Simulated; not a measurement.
Theory: DFT PBE, scalar-relativistic, plane waves, PAW. Several structures of MgCd₂Te₃ from a search were relaxed, and the powder pattern of one of them was computed from 10° to 70° in 2θ (λ = 1.5406 Å).

Cu Kα1 powder pattern (kinematic, no thermal factors).
2θ (°) (relative intensity): 13.34 (3), 15.77 (12), 19.33 (63), 23.56 (48), 24.71 (7), 25.05 (16), 26.86 (21), 28.80 (86), 31.57 (6), 33.31 (100), 34.92 (28), 36.82 (4), 37.53 (28), 39.24 (37), 39.78 (14), 40.78 (17), 41.91 (1), 42.53 (2), 44.59 (88), 45.50 (3), 46.93 (3), 48.19 (8), 48.62 (1), 48.80 (3), 49.39 (38), 50.68 (18), 52.79 (1), 54.39 (2), 54.74 (3), 54.90 (2), 55.36 (7), 56.41 (1), 57.11 (10), 57.87 (12), 59.20 (1), 59.64 (11), 60.48 (3), 62.24 (3), 62.93 (1), 63.32 (5), 63.59 (9), 64.17 (1), 65.03 (5), 65.91 (16), 66.58 (3), 67.14 (2), 67.37 (12), 68.34 (4), 68.50 (1), 69.94 (7), 70.00 (4)

Question: Which structure gives it?
A.

```cif
data_structure
_symmetry_space_group_name_H-M 'Cmmm'
_symmetry_Int_Tables_number 65
_cell_length_a 6.1959
_cell_length_b 13.2662
_cell_length_c 4.5884
_cell_angle_alpha 90.000
_cell_angle_beta 90.000
_cell_angle_gamma 90.000
_cell_volume 377.15
loop_
_atom_site_label
_atom_site_type_symbol
_atom_site_symmetry_multiplicity
_atom_site_Wyckoff_symbol
_atom_site_fract_x
_atom_site_fract_y
_atom_site_fract_z
_atom_site_occupancy
Mg1 Mg 2 a 0.00000 0.00000 0.00000 1
Cd1 Cd 4 j 0.00000 0.35522 0.50000 1
Te1 Te 4 j 0.00000 0.14091 0.50000 1
Te2 Te 2 b 0.50000 0.00000 0.00000 1
```

B.

```cif
data_structure
_symmetry_space_group_name_H-M 'P3m1'
_symmetry_Int_Tables_number 156
_cell_length_a 4.6586
_cell_length_b 4.6586
_cell_length_c 11.3731
_cell_angle_alpha 90.000
_cell_angle_beta 90.000
_cell_angle_gamma 120.000
_cell_volume 213.76
loop_
_atom_site_label
_atom_site_type_symbol
_atom_site_symmetry_multiplicity
_atom_site_Wyckoff_symbol
_atom_site_fract_x
_atom_site_fract_y
_atom_site_fract_z
_atom_site_occupancy
Mg1 Mg 1 a 0.00000 0.00000 0.25157 1
Cd1 Cd 1 c 0.66667 0.33333 0.91796 1
Cd2 Cd 1 b 0.33333 0.66667 0.58125 1
Te1 Te 1 a 0.00000 0.00000 0.00352 1
Te2 Te 1 b 0.33333 0.66667 0.32909 1
Te3 Te 1 c 0.66667 0.33333 0.66660 1
```

C.

```cif
data_structure
_symmetry_space_group_name_H-M 'I-4m2'
_symmetry_Int_Tables_number 119
_cell_length_a 4.6608
_cell_length_b 4.6608
_cell_length_c 19.6817
_cell_angle_alpha 90.000
_cell_angle_beta 90.000
_cell_angle_gamma 90.000
_cell_volume 427.55
loop_
_atom_site_label
_atom_site_type_symbol
_atom_site_symmetry_multiplicity
_atom_site_Wyckoff_symbol
_atom_site_fract_x
_atom_site_fract_y
_atom_site_fract_z
_atom_site_occupancy
Mg1 Mg 2 a 0.00000 0.00000 0.00000 1
Cd1 Cd 4 e 0.00000 0.00000 0.33437 1
Te1 Te 4 f 0.00000 0.50000 0.41918 1
Te2 Te 2 d 0.50000 0.00000 0.25000 1
```

Answer: A. Its strongest line, at 2θ = 33.31°, has d = λ/(2 sin θ) = 2.688 Å and is the (0 4 1) reflection of the conventional Cmmm cell with a = 6.196 Å, b = 13.266 Å, c = 4.588 Å. The others have their strongest lines at 23.4° (P3m1); 23.4° (I-4m2). In energy it lies 153 meV/atom above the lowest of those shown.

These are computed cells and needn't be stable.

Time and hardware: 3 of the runs behind this (PBE cell relaxation; inputs of 6 atoms) needed 76 s to 3.5 min of wall time each, on one thread of Intel Xeon 6975P-C (Granite Rapids). Launch command: `dft run input.yaml --threads 1 --pin off --max-ram 2560MiB --backend cpu --events-out ev --progress --plain --runs-dir out`. The hosts were shared with other jobs. The program was a development build.
